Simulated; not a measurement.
MgCd3 on several prototypes, a ranking of structure types by relaxed energy

Computed with the DFT code, driven from Python.

The cells in order, each with its output:

In [1]:
```python
import csv
import warnings

import dft as az
import numpy as np
import spglib


def reo3(first, second, a):
    return (
        az.Lattice.cubic(a)
        .space_group(221)
        .atom(first, (0, 0, 0))
        .atom(second, (0.5, 0, 0))
    )
```

In [2]:
```python
def cu3au(A, B, a):
    return (
        az.Lattice.cubic(a)
        .space_group(221)
        .atom(A, (0, 0, 0))
        .atom(B, (0, 0.5, 0.5))
    )
```

In [3]:
```python
def fe3al(first, second, a):
    return (
        az.Lattice.fcc(a)
        .space_group(225)
        .atom(first, (0, 0, 0))
        .atom(second, (0.5, 0.5, 0.5))
        .atom(second, (0.25, 0.25, 0.25))
        .primitive()
    )
```

In [4]:
```python
def ground_state(name, crystal):
    calc = (
        crystal.calculation()
        .scf(tolerance=1e-09, max_iterations=200, lower_state_search="light")
        .initial_density(normalization="atom")
        .basis(14 * az.Ha, density_ratio=8)
        .functional("pbesol")
        .mixing("anderson", beta=0.2)
        .kpoints(spacing=0.3)
        .occupations("gaussian", width=0.1)
        .stress()
        .band_table()
    )
    calc = calc.relax(force_tolerance=0.01, max_steps=60, cell=True)
    return calc.run(threads=1, backend="cpu")

def relaxed_twice(name, crystal):
    # the second pass draws mesh and plane waves anew for the relaxed cell
    first = ground_state(name, crystal)
    again = az.Crystal(lattice=az.Lattice.of(first.lattice.cell_ang))
    for site in first.report["lattice"]["sites"]:
        again = again.atom(site["symbol"], site["position_frac"])
    return ground_state(name, again)
```

In [5]:
```python
def space_group(outcome):
    sites = outcome.report["lattice"]["sites"]
    kinds = sorted({site["symbol"] for site in sites})
    cell = (outcome.lattice.cell_ang, [site["position_frac"] for site in sites], [kinds.index(site["symbol"]) for site in sites])
    return spglib.get_spacegroup(cell, symprec=0.01)
```

In [6]:
```python
def pressure_gpa(outcome):
    return float(np.trace(outcome.report["stress_gpa"]) / 3)
```

In [7]:
```python
def volume_per_atom(outcome):
    return abs(np.linalg.det(outcome.lattice.cell_ang)) / len(outcome.lattice.sites)
```

In [8]:
```python
warnings.simplefilter("ignore")
```

In [9]:
```python
phases = {}
phases["ReO3"] = reo3("Mg", "Cd", 4.87)
phases["Cu3Au"] = cu3au("Mg", "Cd", 4.46)
phases["Fe3Al"] = fe3al("Mg", "Cd", 7.08)
```

In [10]:
```python
done = {}
for name, crystal in phases.items():
    try:
        done[name] = relaxed_twice(name, crystal)
    except az.NonConvergedError as error:
        print(name, "did not converge:", str(error)[:120])

energy = {name: o.report["energy_sigma0_ev"] / len(o.lattice.sites) for name, o in done.items()}
lowest = min(energy.values())
rows = [(name, len(o.lattice.sites), 1000 * (energy[name] - lowest), space_group(o), pressure_gpa(o), volume_per_atom(o)) for name, o in done.items()]
rows.sort(key=lambda row: row[2])
with open("prototypes.csv", "w", newline="") as handle:
    writer = csv.writer(handle)
    writer.writerow(["phase", "atoms", "dE (meV/atom)", "space group", "P (GPa)", "V (A^3/atom)"])
    writer.writerows([round(v, 4) if isinstance(v, float) else v for v in row] for row in rows)
print(open("prototypes.csv").read())
print("lowest in energy:", rows[0][0])
```
```text
phase,atoms,dE (meV/atom),space group,P (GPa),V (A^3/atom)
Cu3Au,4,0.0,Pm-3m (221),-0.0007,20.7082
Fe3Al,4,48.7751,Fm-3m (225),0.0016,20.757
ReO3,4,715.9906,Pm-3m (221),0.0005,40.1845

lowest in energy: Cu3Au
```

These settings explore the input space; cutoff and mesh may be short of convergence. The cutoff lies under the one recommended for these potentials. Under the recommended cutoff a pressure can be off by several GPa, even in sign. The program warned that this SCF threshold is loose for forces or stresses. Pressure is positive in compression. The meshes are coarse for the metals among these phases, whose energies can be off by up to 40 meV an atom. The cells are built on prototypes, so most aren't the phase found in nature. Rows bear the name of their start, and a relaxation keeps or raises the symmetry. Differences under about 40 meV an atom lie within the error of mesh and functional. The script silences warnings, which a real study should read. It ran for 72 s on 1 thread of Intel(R) Xeon(R) 6975P-C (Granite Rapids), on a shared host, peak memory 0.56 GiB.
